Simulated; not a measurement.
## Stability test of a ScSi3 cell

Method: DFT PBE, scalar-relativistic, plane waves, PAW. Cutoff 420 eV; k points 12×12×12 on the computed 4-atom cell (Γ-centred); Gaussian smearing, width 0.10 eV; no spin polarisation.

The cell below (4 atoms, Pm-3m (No. 221)) is relaxed within its symmetry. It is a trial structure, and others of ScSi3 can lie lower.

```
Sc Si
1.0
     3.96912    0.00000    0.00000
     0.00000    3.96912    0.00000
     0.00000    0.00000    3.96912
Sc Si
1 3
Direct
  0.00000 0.00000 0.00000
  0.00000 0.50000 0.50000
  0.50000 0.00000 0.50000
  0.50000 0.50000 0.00000
```

For the test a repeat of it with 8 atoms was strained at random by about 1.5 %, the atoms were moved at random (σ = 0.15 Å), and all was relaxed without symmetry on a coarse k mesh with 0.1 eV smearing.

For metals, differences of a few meV/atom aren't resolved.

**Question.** What happens?

**Answer.** It doesn't return. The energy falls by 14 meV/atom on that mesh, the volume changes by +3.1 %, and the end has space group Pmm2 (No. 25) at a loose tolerance. Relaxed again on a k mesh of 12×12×12, the new structure lies 11 meV/atom below the first. Space group P4mm (No. 99), tetragonal, a = 3.917 Å, c = 4.189 Å. Sc is coordinated by 12 Si at 2.80–2.94 Å; Si on Wyckoff site c (2 atoms of the primitive cell) has 2 Si at 2.55 Å, 4 Si at 2.77 Å, 4 Sc at 2.80–2.94 Å and 2 Si at 3.22 Å; around Si on Wyckoff site a (1 atom of the primitive cell) lie 4 Si at 2.55 Å, 4 Sc at 2.83 Å and 4 Si at 3.22 Å.

```
Sc Si
1.0
     3.91672    0.00000    0.00000
     0.00000    3.91672    0.00000
     0.00000    0.00000    4.18915
Sc Si
1 3
Direct
  0.50000 0.50000 0.04515
  0.00000 0.50000 0.52174
  0.00000 0.00000 0.91157
  0.50000 0.00000 0.52174
```

Cost: 4 runs of about 21 core-minutes in all, on AMD EPYC 7R43 (Zen 3) (shared hosts).